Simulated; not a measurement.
# Structure search for HfTi₃O₈

Level of theory: DFT PBE, scalar-relativistic, plane waves, PAW. All cells share a 420 eV cutoff and Γ-centred k meshes spaced at most about 0.3 Å⁻¹ (2π included). No spin polarisation.

The zero of energy is the elements' standard structures at the same level (O₂ as a molecule); no fitted shifts are applied.

All energies are static (0 K, no zero-point motion). Larger cells and other orderings weren't all tried, so the list isn't exhaustive. Spin–orbit coupling, which can matter for Hf, is left out. Kohn–Sham gaps at this level usually fall short of measured ones.

Invented guesses were relaxed alike, and ends that match in structure were merged. ΔE counts from the first row. Coordination counts O atoms around Hf and Ti (those within 1.25 times the shortest such distance or 1.15 times the sum of covalent radii, 1.27 where that leaves under three; a plus sign parts nearer from farther groups; a slash parts the counts of unlike sites). The ends were matched against large subsets of the Crystallography Open Database and the Materials Project, so a missing match doesn't prove that a structure is unreported.

```tsv
#	reached from	type and space group	atoms	Å³/atom	coordination	ΔE (meV/atom)	gap on mesh (eV)	in databases	checks
1	Hf and Ti ordered on anatase sites	P-4m2 (No. 115)	12	12.3	Hf 6, Ti 6	0	2.09	no match	imaginary modes on a 2×2×1 q mesh (to 123i cm⁻¹)
2	a relaxed cell, shaken at random and relaxed again	P2 (No. 3)	12	11.0	Hf 6, Ti 4+2/6	17	2.70	no match	phonons real on a 2×1×1 q mesh, imaginary between its points (to 120i cm⁻¹, which can come from the interpolation)
3	Hf and Ti ordered on rutile sites	Cmmm (No. 65)	12	11.2	Hf 6, Ti 6	32	1.97	no match	-
4	Hf and Ti ordered on fluorite sites	P-42m (No. 111)	12	10.4	Hf 4+4, Ti 4+4	102	2.45	no match	-
5	Hf and Ti ordered on fluorite sites	P4/mmm (No. 123)	12	9.8	Hf 8, Ti 8	261	1.19	no match	-
6	Hf and Ti ordered on fluorite sites	Pm-3m (No. 221)	12	9.8	Hf 8, Ti 8	263	1.26	no match	-
```

The lowest: Space group P-4m2 (No. 115), tetragonal, a = 3.858 Å, c = 9.937 Å. Hf is surrounded by 4 O at 2.02 Å, 2 O at 2.19 Å and 4 Ti at 3.24 Å; around Ti on a site of symmetry -4m2 lie 6 O at 1.97–1.98 Å; Ti on a site of symmetry 2mm is surrounded by 6 O at 1.97–2.01 Å, 2 Ti at 3.05 Å and 2 Hf at 3.24 Å; O on its first site is surrounded by 3 Ti at 1.97–1.98 Å; O on its second site is surrounded by 2 Ti at 1.97 Å and 1 Hf at 2.19 Å; 2 more sites not described. Its energy over the elements is −3.135 eV/atom. It lies below the elements, which doesn't yet make it stable against other compounds or structures. An observed structure of this formula, if there is one, may be missing.

```
Hf Ti O
1.0
     3.85831    0.00000    0.00000
     0.00000    3.85831    0.00000
     0.00000    0.00000    9.93748
Hf Ti O
1 3 8
Direct
  0.50000 0.50000 0.50000
  0.00000 0.00000 0.00000
  0.00000 0.50000 0.23766
  0.50000 0.00000 0.76234
  0.00000 0.00000 0.19940
  0.50000 0.50000 0.72001
  0.00000 0.50000 0.43997
  0.50000 0.00000 0.96088
  0.00000 0.50000 0.03912
  0.50000 0.00000 0.56003
  0.00000 0.00000 0.80060
  0.50000 0.50000 0.27999
```

The second: Space group P2 (No. 3), monoclinic, a = 4.674 Å, b = 5.636 Å, c = 5.007 Å, β = 90.7°. Hf has 6 O at 2.03–2.19 Å, 2 O at 3.22 Å, 2 Ti at 3.24 Å, 2 O at 3.48 Å, 8 Ti at 3.50–3.68 Å and 4 O at 3.64–3.73 Å; Ti on its first site is surrounded by 4 O at 1.86–1.94 Å, 2 O at 2.19 Å, 2 Ti at 3.19 Å, 2 O at 3.28 Å, 4 Hf at 3.50–3.54 Å, 2 O at 3.55 Å, 4 Ti at 3.61–3.71 Å and 4 O at 3.72–3.75 Å; around Ti on its second site lie 2 O at 1.87 Å, 2 O at 1.99 Å, 2 O at 2.17 Å, 2 O at 3.16 Å and 2 Hf at 3.24 Å; O on its first site has 1 Ti at 1.86 Å, 1 Hf at 2.07 Å and 1 Ti at 2.17 Å; 4 more sites not described. Counting O atoms around Hf and Ti, the first has Hf 6, Ti 6 and the second has Hf 6, Ti 4+2/6. Shaken at random and relaxed again, row 1 came back. Shaken at random and relaxed again, row 4 falls into row 2, 85 meV/atom lower, so it is a saddle point or a shallow minimum. Cells without such a test can be saddle points.

```cif
data_structure
_symmetry_space_group_name_H-M 'P2'
_symmetry_Int_Tables_number 3
_cell_length_a 4.6742
_cell_length_b 5.6355
_cell_length_c 5.0070
_cell_angle_alpha 90.000
_cell_angle_beta 90.745
_cell_angle_gamma 90.000
_cell_volume 131.88
loop_
_atom_site_label
_atom_site_type_symbol
_atom_site_symmetry_multiplicity
_atom_site_Wyckoff_symbol
_atom_site_fract_x
_atom_site_fract_y
_atom_site_fract_z
_atom_site_occupancy
Hf1 Hf 1 c 0.50000 0.57249 0.00000 1
Ti1 Ti 1 b 0.00000 0.42614 0.50000 1
Ti2 Ti 1 d 0.50000 0.93685 0.50000 1
Ti3 Ti 1 a 0.00000 0.07671 0.00000 1
O1 O 2 e 0.26510 0.63434 0.65312 1
O2 O 2 e 0.27080 0.87360 0.17070 1
O3 O 2 e 0.21126 0.35710 0.17879 1
O4 O 2 e 0.23675 0.12887 0.67605 1
```

Some candidate types were left out of the draw beforehand, so a known form may be missing.
